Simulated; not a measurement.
Method: DFT PBE, scalar-relativistic, plane waves, PAW. All cells share a 420 eV cutoff and Γ-centred k meshes spaced about 0.3 Å⁻¹ or finer (0.25 for metals, 2π included). No spin polarisation in the final relaxations.

These are static total energies at zero pressure. All come from trial cells, and lower structures may exist.

Question: These unrelaxed guesses for Ta2NbN3 are each relaxed within their symmetry. Order them by the energy at which they end, lowest first.
A.

```
Ta Nb N
1.0
     5.22000    0.00000    0.00000
    -2.61000    4.52065    0.00000
     0.00000    0.00000    2.93000
Ta Nb N
2 1 3
Direct
  0.33333 0.66667 0.50000
  0.66667 0.33333 0.50000
  0.00000 0.00000 0.00000
  0.39200 0.00000 0.00000
  0.00000 0.39200 0.00000
  0.60800 0.60800 0.00000
```

B.

```
Ta Nb N
1.0
     5.20633    0.00000    0.00000
    -2.60317    4.50882    0.00000
     0.00000    0.00000    2.94448
Ta Nb N
2 1 3
Direct
  0.66667 0.33333 0.00000
  0.33333 0.66667 0.00000
  0.00000 0.00000 0.00000
  0.33333 0.00000 0.50000
  0.66667 0.66667 0.50000
  0.00000 0.33333 0.50000
```

Answer: A (ends in P-62m, 0 meV/atom), B (ends in P-62m, 26 meV/atom).

These runs have no spin–orbit coupling, which can matter for Ta. Cells relaxed within their symmetry can be saddle points. Some candidate types were left out of the draw beforehand, so a known form may be missing.

Run times: 4 of the runs behind this (PBE cell relaxation; inputs of 6 atoms) took 9.9 to 40 s of wall time each, on one thread of Intel Xeon Platinum 8488C (Sapphire Rapids). Launch command: `dft run input.yaml --threads 1 --pin off --max-ram 2560MiB --backend cpu --events-out ev --progress --plain --runs-dir out`. The hosts were shared, so the times are rough. The program was a development build.
